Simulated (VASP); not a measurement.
Wanted: the native input for a VASP 6.6.1 run.

```
Task                   : single point
Functional             : PBE
Potentials or basis    : VASP PAW PBE potentials, release 64 (Sb, Se)
Cutoff                 : 520 eV
k mesh                 : 6 × 6 × 6
Occupations            : gaussian, width 0.1 eV
Spin                   : no spin polarisation
Dipole correction      : no
Further INCAR settings : ALGO = Fast; EDIFF = 1e-07; NBANDS = 12
```

The structure of SbSe lies in POSCAR:

```
SbSe
1.0
    0.0000000000      2.4966129032      2.4966129032
    2.4966129032      0.0000000000      2.4966129032
    2.4966129032      2.4966129032      0.0000000000
Sb Se
1 1
Direct
    0.0000000000      0.0000000000      0.0000000000
    0.5000000000      0.5000000000      0.5000000000
```

The cell comes from a database or a generator and needn't be the stable form of this composition.

These files were run (other wordings do the same):

INCAR

```
SYSTEM = SbSe
  PREC = Accurate
  ENCUT = 520
  EDIFF = 1E-7
  ISMEAR = 0
  SIGMA = 0.1
  LREAL = .FALSE.
  LASPH = .TRUE.
  NELM = 100
  ALGO = Fast
  ISIF = 2
  LWAVE = .FALSE.
  LCHARG = .FALSE.
  GGA = PE
  NBANDS = 12
```

KPOINTS

```
regular mesh
0
G
  6 6 6
  0 0 0
```

Potentials or basis: VASP PAW PBE potentials, release 64 (Sb, Se).

The run is started by

```bash
$ cat potpaw_PBE.64/Sb/POTCAR potpaw_PBE.64/Se/POTCAR > POTCAR
$ mpirun -np 1 vasp_std > vasp.out
```

It gave:

The pressure is 104.9 GPa. The band gap on the k mesh is none (metal or under the smearing width).

Caveat: the k mesh is coarse (spacing up to 0.36 Å⁻¹), so the values aren't converged; the pressure on the cell as given is tens of GPa.

Wall time 4.7 s on 1 thread of Intel(R) Xeon(R) 6975P-C (Granite Rapids) (shared host), peak memory 0.15 GiB.
